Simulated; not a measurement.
# La8Ag8S7O8: frames of a relaxation, V_S, charge +0, atoms relaxed at the host's cell

Computed with a plane-wave PAW code (scalar-relativistic, PAW set soft_2): PBE, collinear spin, 420 eV cutoff, k-mesh 2×2×2 shifted by half a step.

Positions in Å and forces in eV/Å; free energies count from the last frame.

```
31
Lattice="0.000 8.180 0.000 8.180 0.000 0.000 0.000 0.000 -9.100" Properties=species:S:1:pos:R:3:forces:R:3 pbc="T T T" step=1 dE=0.374eV
La    2.045    0.000   -7.870    0.000    0.000    0.174
La    2.045    4.090   -7.870    0.000    0.000    0.650
La    6.135    0.000   -7.870    0.000    0.000    0.188
La    6.135    4.090   -7.870    0.000    0.000    0.174
La    0.000    2.045   -1.230   -0.359   -0.359    0.102
La    0.000    6.135   -1.230   -0.359    0.359    0.102
La    4.090    2.045   -1.230    0.359   -0.359    0.102
La    4.090    6.135   -1.230    0.359    0.359    0.102
Ag    4.090    4.090   -4.550   -0.611    0.000    0.267
Ag    4.090    0.000   -4.550   -0.008    0.000   -0.042
Ag    0.000    4.090   -4.550    0.611    0.000    0.267
Ag    0.000    0.000   -4.550    0.008    0.000   -0.042
Ag    2.045    2.045   -4.550    0.000    0.611    0.267
Ag    2.045    6.135   -4.550    0.000   -0.611    0.267
Ag    6.135    2.045   -4.550    0.000    0.008   -0.042
Ag    6.135    6.135   -4.550    0.000   -0.008   -0.042
O     0.000    0.000    0.000    0.042    0.000   -0.166
O     0.000    4.090    0.000    0.227    0.000   -0.345
O     4.090    0.000    0.000   -0.042    0.000   -0.166
O     4.090    4.090    0.000   -0.227    0.000   -0.345
O     2.045    2.045    0.000    0.000    0.227   -0.345
O     2.045    6.135    0.000    0.000   -0.227   -0.345
O     6.135    2.045    0.000    0.000    0.042   -0.166
O     6.135    6.135    0.000    0.000   -0.042   -0.166
S     2.045    0.000   -2.800    0.000    0.000   -0.024
S     6.135    4.090   -2.800    0.000    0.000   -0.024
S     6.135    0.000   -2.800    0.000    0.000    0.062
S     4.090    2.045   -6.300    0.131   -0.131   -0.116
S     4.090    6.135   -6.300    0.131    0.131   -0.116
S     0.000    2.045   -6.300   -0.131   -0.131   -0.116
S     0.000    6.135   -6.300   -0.131    0.131   -0.116
```

```
31
Lattice="0.000 8.180 0.000 8.180 0.000 0.000 0.000 0.000 -9.100" Properties=species:S:1:pos:R:3:forces:R:3 pbc="T T T" step=3 dE=0.131eV
La    2.045    0.000   -7.837    0.000    0.000   -0.013
La    2.045    4.090   -7.801    0.000    0.000   -0.337
La    6.135    0.000   -7.765    0.000    0.000    0.105
La    6.135    4.090   -7.837    0.000    0.000   -0.013
La   -0.045    2.000   -1.188    0.175    0.175    0.122
La   -0.045    6.180   -1.188    0.175   -0.175    0.122
La    4.135    2.000   -1.188   -0.175    0.175    0.122
La    4.135    6.180   -1.188   -0.175   -0.175    0.122
Ag    3.967    4.090   -4.482    0.066    0.000    0.147
Ag    4.066    0.000   -4.633   -0.072    0.000    0.052
Ag    0.123    4.090   -4.482   -0.066    0.000    0.147
Ag    0.024    0.000   -4.633    0.072    0.000    0.052
Ag    2.045    2.168   -4.482    0.000   -0.066    0.147
Ag    2.045    6.012   -4.482    0.000    0.066    0.147
Ag    6.135    2.069   -4.633    0.000    0.072    0.052
Ag    6.135    6.111   -4.633    0.000   -0.072    0.052
O    -0.014    0.000    0.059    0.044    0.000   -0.329
O     0.014    4.090   -0.016   -0.089    0.000   -0.198
O     4.104    0.000    0.059   -0.044    0.000   -0.329
O     4.076    4.090   -0.016    0.089    0.000   -0.198
O     2.045    2.059   -0.016    0.000   -0.089   -0.198
O     2.045    6.122   -0.016    0.000    0.089   -0.198
O     6.135    2.031    0.059    0.000    0.044   -0.329
O     6.135    6.149    0.059    0.000   -0.044   -0.329
S     2.045    0.000   -2.886    0.000    0.000    0.067
S     6.135    4.090   -2.886    0.000    0.000    0.067
S     6.135    0.000   -2.873    0.000    0.000    0.225
S     4.107    2.028   -6.369   -0.026    0.026    0.183
S     4.107    6.152   -6.369   -0.026   -0.026    0.183
S    -0.017    2.028   -6.369    0.026    0.026    0.183
S    -0.017    6.152   -6.369    0.026   -0.026    0.183
```

```
31
Lattice="0.000 8.180 0.000 8.180 0.000 0.000 0.000 0.000 -9.100" Properties=species:S:1:pos:R:3:forces:R:3 pbc="T T T" step=6 dE=0.000eV
La    2.045    0.000   -7.878    0.000    0.000    0.000
La    2.045    4.090   -7.877    0.000    0.000    0.005
La    6.135    0.000   -7.816    0.000    0.000    0.019
La    6.135    4.090   -7.878    0.000    0.000    0.000
La   -0.035    2.011   -1.232    0.000    0.000    0.000
La   -0.035    6.170   -1.232    0.000    0.000    0.000
La    4.125    2.011   -1.232    0.000    0.000    0.000
La    4.125    6.170   -1.232    0.000    0.000    0.000
Ag    3.971    4.090   -4.365   -0.010    0.000   -0.006
Ag    4.058    0.000   -4.617   -0.002    0.000    0.002
Ag    0.119    4.090   -4.365    0.010    0.000   -0.006
Ag    0.032    0.000   -4.617    0.002    0.000    0.002
Ag    2.045    2.164   -4.365    0.000    0.010   -0.006
Ag    2.045    6.016   -4.365    0.000   -0.010   -0.006
Ag    6.135    2.077   -4.617    0.000    0.002    0.002
Ag    6.135    6.103   -4.617    0.000   -0.002    0.002
O    -0.007    0.000    0.001    0.005    0.000   -0.006
O     0.010    4.090   -0.068    0.005    0.000   -0.001
O     4.097    0.000    0.001   -0.005    0.000   -0.006
O     4.080    4.090   -0.068   -0.005    0.000   -0.001
O     2.045    2.055   -0.068    0.000    0.005   -0.001
O     2.045    6.125   -0.068    0.000   -0.005   -0.001
O     6.135    2.038    0.001    0.000    0.005   -0.006
O     6.135    6.142    0.001    0.000   -0.005   -0.006
S     2.045    0.000   -2.854    0.000    0.000    0.008
S     6.135    4.090   -2.854    0.000    0.000    0.008
S     6.135    0.000   -2.837    0.000    0.000    0.000
S     4.090    2.045   -6.321   -0.004    0.004    0.001
S     4.090    6.135   -6.321   -0.004   -0.004    0.001
S     0.000    2.045   -6.321    0.004    0.004    0.001
S     0.000    6.135   -6.321    0.004   -0.004    0.001
```

Caveats: a moment set at the start was lost.

Time and hardware: 5 timed runs behind this (inputs of 8 to 32 atoms) took 2.3 to 55 s of wall time each (median 12 s), on 8 threads of Arm Neoverse V1. Of these: PBE single point (32 atoms), 2.3 s; PBE cell relaxation (2 runs, 8 atoms), 12 to 14 s each; PBE relaxation (31 atoms), 55 s. Launch command: `dft run input.yaml --threads 8 --pin off --max-ram 14336MiB --backend cpu --events-out ev --progress --plain --runs-dir out`. Each time covers all that its run computed. The machines were shared with other jobs. The program was a development build.
